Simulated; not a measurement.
input.yaml

```yaml
crystal:
  lattice:
    - [0.0, 3.9535825069, 3.9535825069]
    - [3.9535825069, 0.0, 3.9535825069]
    - [3.9535825069, 3.9535825069, 0.0]
  atoms:
    - { symbol: Cs, position: [0.0, 0.0, 0.0] }
hamiltonian:
  xc: revpbe
  pseudopotentials:
    kind: paw
    paw:
      Cs: "pseudopotentials/Cs.paw"
basis:
  ecutwfc: 420
  fft_grid_basis: typed
kpoints:
  mp_grid: { grid: [8, 8, 8], shift: [0, 0, 0] }
magnetization:
  spin_polarized: false
scf:
  occupations: { method: fermi_dirac, width: 0.1 }
  lower_state_search: "off"
output:
  stress: true
```

and its output:

```
Engine: dft, aarch64-unknown-linux-gnu
Pseudopotentials: kind: paw
Pseudopotential: Cs, paw, valence charge 9, recommended cutoff 420 eV (normal) 
Functional definition: revPBE
  parameter kappa = 1.245
  parameter beta = 0.06672455060314922
  exchange = pbe_x(kappa = kappa, mu = beta*pi^2/3)
  correlation = pbe_c(beta = beta)
Crystal: 1 atoms, lattice volume = 123.595 Å³
Basis set: ecut = 420 eV, 2421 PW (Γ)
Bands: 9, of which v1, the nominal top of the filled ones, is band 5 counted from 1 (4 counted from 0)
Symmetry: 48 space group operations
Space group: Fm-3m (ITA 225), of the structure as read, at distance tolerance 5.0e-5 Å
k-points: 29 of 512
Non-local potential: Cs, projectors of the file, l = 0: 3, l = 1: 2, l = 2: 2, l = 3: 2
PAW form: soft (Blöchl's): semilocal exchange-correlation on the pseudo side does not see the compensation charge
PAW frozen core: Cs, regenerated for the run's functional, and the local potential with it (the file was generated under x = pbe(κ = 0.804, μ = 0.2195149727645171), c = pbe(β = 0.06672455060314922))
PAW one-centre angular grid: Cs, 194 points (default); XC on 64 Gauss nodes
Initial density: superposition of atomic densities (neutral atoms: chi_scale 0, normalization atom), corrected by the library's trained network
Initial wavefunctions: pseudopotential atomic-orbital guess
Functional: x = revpbe(κ = 1.245, μ = 0.2195149727645171), c = pbe(β = 0.06672455060314922)
SCF iter   1: F=—  HF=-5677.668121 eV  |F-HF|=—  |Δ(HF+E_count)|=         —  Δρ=7.12e-4  dr2=4.75e-4  ethr=1.77e-3  ⟨swp⟩=6.1  Hψ=2143  notcnv=0
SCF iter   2: F=—  HF=-5677.669006 eV  |F-HF|=—  |Δ(HF+E_count)|=   8.85e-4  Δρ=4.27e-4  dr2=2.16e-4  ethr=5.28e-6  ⟨swp⟩=2.2  Hψ=624  notcnv=0
SCF iter   3: F=—  HF=-5677.669439 eV  |F-HF|=—  |Δ(HF+E_count)|=   4.33e-4  Δρ=7.65e-5  dr2=2.44e-5  ethr=2.40e-6  ⟨swp⟩=2.9  Hψ=415  notcnv=0
SCF iter   4: F=—  HF=-5677.669459 eV  |F-HF|=—  |Δ(HF+E_count)|=   2.06e-5  Δρ=3.99e-5  dr2=7.11e-6  ethr=2.71e-7  ⟨swp⟩=1.7  Hψ=282  notcnv=0
SCF iter   5: F=—  HF=-5677.669463 eV  |F-HF|=—  |Δ(HF+E_count)|=   3.92e-6  Δρ=1.09e-5  dr2=4.97e-7  ethr=7.90e-8  ⟨swp⟩=1.7  Hψ=283  notcnv=0
SCF iter   6: F=-5677.669463 eV  HF=-5677.669463 eV  |F-HF|=4.01e-8  |Δ(HF+E_count)|=   2.41e-7  Δρ=3.38e-6  dr2=1.97e-8  ethr=1.11e-9  ⟨swp⟩=4.6  Hψ=813  notcnv=0
SCF 1 converged in 6 iterations: F = -5677.669463 eV  dr2 = 1.97e-8
SCF converged after 6 iterations
Free energy (F): -5677.669463 eV
Harris-Foulkes:  -5677.669463 eV  (|F-HF|=4.01e-8)
Internal energy: -5677.626499 eV  (E = F + TS)
E sigma→0 (E₀):  -5677.647981 eV
Entropy (-TS):   -0.042965 eV (-42.965 meV/atom)
Fermi energy:    2.032048 eV
--- Per-component energies (eV) ---
  E_band       = -94.535992
  E_kinetic    = 140.850064
  E_local      = -407.047221  (includes V_loc(G=0)·N_el)
  E_nonlocal   = 29.802764
  E_hartree    = 143.374233
  E_xc         = -173.307800
  E_vxc        = -124.530132  (∫ρ·V_xc dr)
  E_paw        = -5073.109418  (= ΣΔE_a)
  E_vpaw       = -20.361346  (= ΣTr[D̂ρ^β])
  E_aug_tail   = -0.000001  (compensation charges beyond the density's cutoff)
  E_ewald      = -338.152262
  E_core_change = -0.036857  (= ΣΔE_core)
  E_smearing   = -0.042965  (= −TS)
  E_closure    = 0.000000  (closes the sum)
  Σ components = -5677.669463   (vs F -5677.669463, Δ=0.00e0)
--- Stress (GPa, compression-positive) ---
        0.090568       0.000000      -0.000000
       -0.000000       0.090568       0.000000
        0.000000      -0.000000       0.090568
  P = ⅓ Tr σ = 0.0906 GPa (0.906 kbar)
```

Timing: the revPBE equation of state behind this took 1.7 s on 2 threads of Arm Neoverse N1. The host was shared, and the program was a development build.
